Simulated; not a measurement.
## LaF₅: competing structures

Method: DFT PBE, scalar-relativistic, plane waves, PAW. Settings: cutoff 420 eV, Γ-centred meshes spaced at most about 0.3 Å⁻¹, and about 0.25 Å⁻¹ or finer for metals (2π included), Gaussian smearing. No spin polarisation.

The zero of energy is the elements' standard structures at the same level (F₂ as a molecule); no fitted shifts are applied.

These are static total energies at zero pressure. Only the structures computed here compete, so a lower one can exist. The k mesh leaves some 4 meV/atom of noise in the energy of each metallic cell. Weakly bound directions are ill-defined at this level, which has no dispersion term (Cmmm, P4/mmm at 18.9 Å³/atom), and this can change margins and order among such cells.

Invented guesses were relaxed alike, and ends that match in structure were merged. ΔE counts from the first row. Coordination counts F atoms around La (those within 1.25 times the shortest such distance or 1.15 times the sum of covalent radii, 1.27 where that leaves under three). The ends were matched against large subsets of the Crystallography Open Database and the Materials Project, so a missing match doesn't prove that a structure is unreported.

| # | reached from | type and space group | atoms | Å³/atom | coordination | ΔE (meV/atom) | gap on mesh (eV) | in databases |
| --- | --- | --- | --- | --- | --- | --- | --- | --- |
| 1 | random cell | P-6m2 (No. 187) | 6 | 16.5 | La 8 | 0 | 0.00 | no match |
| 2 | random cell | P4/mmm (No. 123) | 6 | 32.0 | La 6 | 4 | 0.00 | no match |
| 3 | PrNi5 type (P6/mmm) | P6/mmm (No. 191) | 6 | 13.3 | La 6 | 51 | 0.00 | no match |
| 4 | ErCu5 type (F-43m) | F-43m (No. 216) | 6 | 11.6 | La 16 | 76 | 0.00 | no match |
| 5 | random cell | Cmmm (No. 65) | 6 | 33.6 | La 4 | 316 | 0.00 | no match |
| 6 | random cell | P4/mmm (No. 123) | 6 | 18.9 | La 8 | 705 | 0.00 | no match |

The first two are tied within the noise. The first: Space group P-6m2 (No. 187), hexagonal, a = 4.946 Å, c = 4.686 Å. Around La lie 8 F at 2.34–2.47 Å; F on a site of symmetry mm2 has 4 F at 2.44–2.51 Å, 2 La at 2.47 Å and 2 F at 2.75 Å; F on a site of symmetry -6m2 is surrounded by 2 La at 2.34 Å and 3 F at 2.86 Å; F on a second site of symmetry -6m2 is surrounded by 9 F at 2.75–2.86 Å (long against covalent radii, as for large ions). Its energy over the elements is −2.38 eV/atom. Whether it is stable depends on the other phases of the system, which aren't compared here. An observed structure of this formula, if there is one, may be missing.

Space group P-6m2 (No. 187). a = 4.946 Å, b = 4.946 Å, c = 4.686 Å, α = 90.00°, β = 90.00°, γ = 120.00°
```
atom  site  symmetry       x       y       z
  La    1b      -6m2  0.0000  0.0000  0.5000
   F    3k       mm2  0.5023  0.4977  0.5000
   F    1a      -6m2  0.0000  0.0000  0.0000
   F    1c      -6m2  0.3333  0.6667  0.0000
```

The second: Space group P4/mmm (No. 123), tetragonal, a = 6.410 Å, c = 4.670 Å. Around La lie 6 F at 2.23–2.33 Å; F on a site of symmetry m2m is surrounded by 1 F at 1.94 Å and 1 La at 2.23 Å; F on a site of symmetry 4/mmm has 2 La at 2.33 Å. Counting F atoms around La, the first has La 8 and the second has La 6. Cells relaxed within their symmetry can be saddle points.
